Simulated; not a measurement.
All numbers below come from an electronic-structure code, DFT PBE, scalar-relativistic, plane waves, PAW. The screen uses 420 eV, coarse Γ-centred meshes (up to 0.6 Å⁻¹ on the start cell), Gaussian smearing of 0.15 eV, tolerances of 0.08 eV/Å and 0.8 GPa and 16 steps at most, with the symmetry of each start kept. No spin polarisation. Energies are free energies per atom, good to about 0.1 eV/atom between metallic cells, end volumes are rough, and groups of ends are read at 0.1 Å.

Two trial cells of La2TaO5, not yet relaxed:

A.

Space group I4/m (No. 87). a = 8.920 Å, b = 8.920 Å, c = 5.960 Å, α = 90.00°, β = 90.00°, γ = 90.00°
```json
{"atom": "La", "site": "8h", "symmetry": "m..", "x": "0.2000", "y": "0.6000", "z": "0.0000"}
{"atom": "Ta", "site": "4e", "symmetry": "4..", "x": "0.0000", "y": "0.0000", "z": "0.8000"}
{"atom": "O", "site": "16i", "symmetry": "1", "x": "0.3000", "y": "0.4000", "z": "0.2500"}
{"atom": "O", "site": "4d", "symmetry": "-4..", "x": "0.0000", "y": "0.5000", "z": "0.2500"}
```

B.

Space group I-4m2 (No. 119). a = 4.050 Å, b = 4.050 Å, c = 14.400 Å, α = 90.00°, β = 90.00°, γ = 90.00°
```
atom  site  symmetry       x       y       z
  La    4e      2mm. 0.0000  0.0000  0.3550
  Ta    2a      -4m2  0.0000  0.0000  0.0000
   O    4f      2mm. 0.5000  0.0000  0.4900
   O    4e      2mm. 0.5000  0.5000  0.3400
   O    2d      -4m2  0.5000  0.0000  0.2500
```

Question: Compare their energies before and after the relaxation.

Answer: As given, A is lower by 0.30 eV/atom. Relaxed, A is lower by 0.21 eV/atom, so the order holds. A goes from I4/m at 14.8 Å³/atom to I4/m at 15.8 Å³/atom and gains 0.26 eV/atom. B goes from I-4m2 at 14.8 Å³/atom to I-4m2 at 14.9 Å³/atom and gains 0.34 eV/atom. The closest pair in A goes from Ta–O at 2.02 Å to Ta–O at 1.94 Å. The closest pair in B goes from Ta–O at 2.03 Å to Ta–O at 1.96 Å. At the end: counting O atoms around La and Ta (those within 1.25 times the shortest such distance or 1.15 times the sum of covalent radii; a plus sign parts nearer from farther groups), A has La 8, Ta 4 and B has La 2+4+4, Ta 6.

Spin–orbit coupling, which can matter for Ta, is left out.

Two of the runs behind this (PBE cell relaxation; inputs of 8 to 16 atoms) took 1.8 min of wall time each, on one thread of Intel Xeon Platinum 8259CL (Skylake/Cascade Lake). Launch command: `dft run input.yaml --threads 1 --pin off --max-ram 2560MiB --backend cpu --events-out ev --progress --plain --runs-dir out`. The hosts were shared with other jobs. The program was a development build.
